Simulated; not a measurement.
**Notes on SeBr**

```
CELL_PARAMETERS angstrom
-14.10951 -0.02963 -0.16355
0.02434 -3.48475 2.70876
0.03925 3.45392 2.66886
ATOMIC_POSITIONS crystal
Br 0.84803 0.94434 0.04704
Br 0.16917 0.05735 0.93403
Br 0.66858 0.40025 0.59666
Br 0.33835 0.57811 0.47480
Se 0.95934 0.20061 0.41248
Se 0.04659 0.40446 0.18392
Se 0.54343 0.67465 0.92310
Se 0.45154 0.87567 0.66253
```

Level: r2SCAN, no spin polarisation; 500 eV; 2×4×4 (shifted by 0, 0.5, 0.5 steps) mesh; fermi-dirac occupations (width 0.1 eV); the program, fixed geometry.

- Band edges: Within 0.7 eV of the edges, the states project mainly on Br p (54 %) and Se p (42 %) below the gap and on Se p (55 %) and Br p (35 %) above it.
- Contacts: Se–Se at 1.95 Å: least valence density 1.31 e/Å³ and ELF 0.76 there, a shared, covalent-like contact. Both are smooth PAW fields, read partly inside the augmentation spheres.
- Electronic structure: The gap on the k mesh is 2.05 eV; the mesh may miss the band edges, so the true gap of this level can be smaller.
- Stress: The pressure is 9.4 GPa (compression positive), so with the atoms held at these fractions the cell would first expand; the forces are large, so a full relaxation may end otherwise. The principal stresses 3.1, 8.6, 16.5 GPa differ, so its shape would change too.
- Forces: The largest is on Se6: 8.50 eV/Å, components (-5.30, -6.63, 0.40). It makes 175° with the line to a nearest neighbour, Se5 at 1.95 Å, pointing away from it.

Origin: a known structure type with other elements, at an estimated volume, so it need not be a known compound. Caveats: an odd or shifted mesh can miss the band edges, so this level's true gap may be smaller; atoms or cell far from equilibrium.

Timing: the run behind this (8 atoms in its input) took 50 s of wall time on one thread (processor not recorded). The program was a development build.
